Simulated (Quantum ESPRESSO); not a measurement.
TaTe:

```
Ta Te
1.0
     3.35767    0.00000    0.00000
     0.00000    3.35767    0.00000
     0.00000    0.00000    3.35767
Ta Te
1 1
Direct
  0.00000 0.00000 0.00000
  0.50000 0.50000 0.50000
```

The cell was built by a generator and needn't be a form met in nature.

The cell isn't the ideal one: volume scaled by 0.8.

```yaml
Program: Quantum ESPRESSO 7.5
Task: phonons
Functional: LDA
Potentials_or_basis: PseudoDojo 0.4.1 SR LDA standard
Cutoff: 1088 eV
Density_cutoff: 4354 eV
k_mesh: 6 × 6 × 6, shifted
Occupations: fermi-dirac, width 0.05 eV
Spin: no spin polarisation
Form_of_the_LDA_correlation: PW92
Mixing_beta: 0.5
Most_SCF_iterations: 120
SCF_threshold: 4e-10 Ry
Mixing_ndim: 4
```

At Γ the optical frequencies are 130 130 130 cm⁻¹, at a pressure of -0.1 GPa.

Task: How do the modes respond when the cell is scaled evenly, at fixed shape?

Result: The highest mode has a Grüneisen parameter of 3.23 and moves by +2.6 cm⁻¹ per GPa. None of the listed modes softens on compression. The pressures give a bulk modulus of about 163 GPa.

Frequencies at 99 % and 101 % of the volume (pressures 1.6 and -1.7 GPa), ions relaxed:
| mode | 99 % (cm⁻¹) | 101 % (cm⁻¹) | Grüneisen parameter |
| --- | --- | --- | --- |
| 4 | 134.6 | 126.2 | 3.23 |
| 5 | 134.6 | 126.2 | 3.23 |
| 6 | 134.6 | 126.2 | 3.23 |

Modes are matched by their order; those that don't vary smoothly over the three volumes are left out.

Caveat: the mesh is thin for the phonons of a metal.

The LDA phonon run behind this took 19 min (wall time) on one thread of Intel Xeon at 2.5 GHz (Skylake/Cascade Lake). The host was shared, so the time is rough.
